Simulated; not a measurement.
Free-standing sheet of EuClF, relaxed with PBE+U+D3(BJ):

```yaml
crystal:
  lattice:
    - [3.88205, 0.00000, 0.00000]
    - [-1.94102, 3.36195, 0.00000]
    - [0.00000, 0.00000, 32.00000]
  periodic: [true, true, false]
  atoms:
    - { symbol: Eu, position: [0.00000, 0.00000, 0.50696] }
    - { symbol: F, position: [0.33333, 0.66667, 0.54211] }
    - { symbol: Cl, position: [0.33333, 0.66667, 0.45092] }
```

All runs: unnamed code, plane waves and PAW. First level: PBE+U+D3(BJ), scalar-relativistic. Plane waves to 420 eV, a k mesh through Γ of 9×9×1 on the computed 3-atom cell and Gaussian smearing (0.02 eV); U_eff Eu 6.00 eV on the f shells (Löwdin-orthogonalised atomic orbitals); collinear spin with starting moments 7.4 0.0 0.0 μB. No periodic images along c.

```yaml
Band_gap_on_the_sampled_k_points: 3.24 eV
Least_direct_gap: 3.24 eV (the gap is direct)
Ionisation_potential_from_the_Kohn-Sham_band_edge: 5.51 eV (top face), 7.34 eV (bottom face)
Electron_affinity_from_the_Kohn-Sham_band_edge: 2.27 eV (top face), 4.09 eV (bottom face)
Moment: 7.00 μB per cell
```

Task: What does PBE+U+D3(BJ) with spin-orbit coupling give at the same atoms (9×9×1 mesh, 420 eV, moments along c)?

Result: Band gap on the sampled k points 3.04 eV; least direct gap 3.04 eV (the gap is direct); ionisation potential from the Kohn-Sham band edge 5.31 eV (top face), 7.13 eV (bottom face); electron affinity from the Kohn-Sham band edge 2.27 eV (top face), 4.09 eV (bottom face).

The easy axis wasn't searched, and levels with spin-orbit coupling depend on the moments' direction.

The sheet is a generated trial structure of the 1H type, which may not exist.

Spin-orbit coupling narrows the gap by 0.20 eV: against the vacuum the valence top moves by +0.20 eV and the conduction bottom by 0.00 eV.

Wall time of the runs with 3 atoms in the input: PBE+U+D3(BJ) single point, 31 s; PBE+U+D3(BJ) single point with spin-orbit coupling, 1.9 min. They ran on 4 threads of Intel Xeon Platinum 8581C (Emerald Rapids). Launch command: `dft run input.yaml --threads 4 --pin off --max-ram 10240MiB --backend cpu --events-out ev --progress --plain --runs-dir out`. This isn't a like-for-like benchmark. The hosts were shared with other jobs. The program was a development build.
